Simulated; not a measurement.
## Structure optimisation: mercury, simple cubic

The calculation used DFT, revPBE, plane waves (420 eV) with PAW, scalar-relativistic. (PAW data from PBE, frozen cores regenerated.)

k-point mesh 11×11×11, Fermi-Dirac smearing 0.1 eV, no spin polarisation. Cell and atoms relax.

Starting structure:

```yaml
crystal:
  lattice:
    - [2.9208326038, 0.0, 0.0]
    - [0.0, 2.9208326038, 0.0]
    - [0.0, 0.0, 2.9208326038]
  atoms:
    - { symbol: Hg, position: [0.0, 0.0, 0.0] }
hamiltonian:
  xc: revpbe
  pseudopotentials:
    kind: paw
    paw:
      Hg: "pseudopotentials/Hg.paw"
basis:
  ecutwfc: 420
  fft_grid_basis: typed
kpoints:
  mp_grid: { grid: [11, 11, 11], shift: [0, 0, 0] }
magnetization:
  spin_polarized: false
scf:
  occupations: { method: fermi_dirac, width: 0.1 }
relax:
  max_steps: 60
  f_tol: 0.01
  cell: {}
```

What cell does the relaxation end in?

Pm-3m with a = 4.903 Å; 117.86 Å³ per atom against 24.92 at the start (373.0 %).

How much energy does the relaxation gain?

289.7 meV per atom.

Timing: the revPBE relaxation behind this needed 29 s on 2 threads of Arm Neoverse V2. The host was shared, so the time is rough. The program was a development build.
